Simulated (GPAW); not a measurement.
The system is TiS.

```xyz
2
Lattice="3.6087 0.0000 0.0000 -1.8043 3.1252 0.0000 0.0000 0.0000 3.5219" Properties=species:S:1:pos:R:3 pbc="T T T"
Ti    0.0000    0.0000    0.0000
S     1.8043    1.0417    1.7609
```

The cell comes from a database or a generator and needn't be the stable form of this composition.

Base run:

| Quantity | Value |
| --- | --- |
| Program | GPAW 26.7.0 |
| Functional | PBEsol |
| Potentials or basis | PAW data sets generated in the run's folder for this functional |
| Cutoff | 600 eV |
| Basis | pw |
| k mesh | 6 × 6 × 5 |
| Occupations | gaussian, width 0.05 eV |
| Spin | collinear spin, ferromagnetic start |
| Starting moments | [2.0, 0.0] μB |
| Hubbard terms | Ti d U = 4 eV |

Its results: band gap on the k mesh 0.28 eV, indirect (least direct gap 0.58 eV); pressure -4.6 GPa; net moment 2.00 μB per cell; site moments Ti +1.52; S -0.02 μB; largest force 0.185 eV/Å.

Q: After a change of settings the same cell gave: band gap on the k mesh 0.48 eV, indirect (least direct gap 0.58 eV); pressure -4.6 GPa; net moment 2.00 μB per cell; site moments Ti +1.52; S -0.02 μB; largest force 0.180 eV/Å. Which change was it?
A. cycles with the matrix held from 12 to 9
B. cycles with the matrix held from 12 to 8
C. start of the occupation matrix from random to z2_x2y2_first; cycles with the matrix held from 12 to 15

A: C.

Caveats: the occupation matrix was held by a function in the script for the first cycles and then freed; the end state hangs on it; an odd mesh through Γ misses points on the zone boundary, where band edges often lie.

Run times: 4 timed runs behind this (inputs of 2 atoms) took 6.3 to 11 min of wall time each, on one thread of Arm Neoverse V2 or Intel Xeon Platinum 8259CL (Skylake/Cascade Lake). The hosts were shared with other jobs.
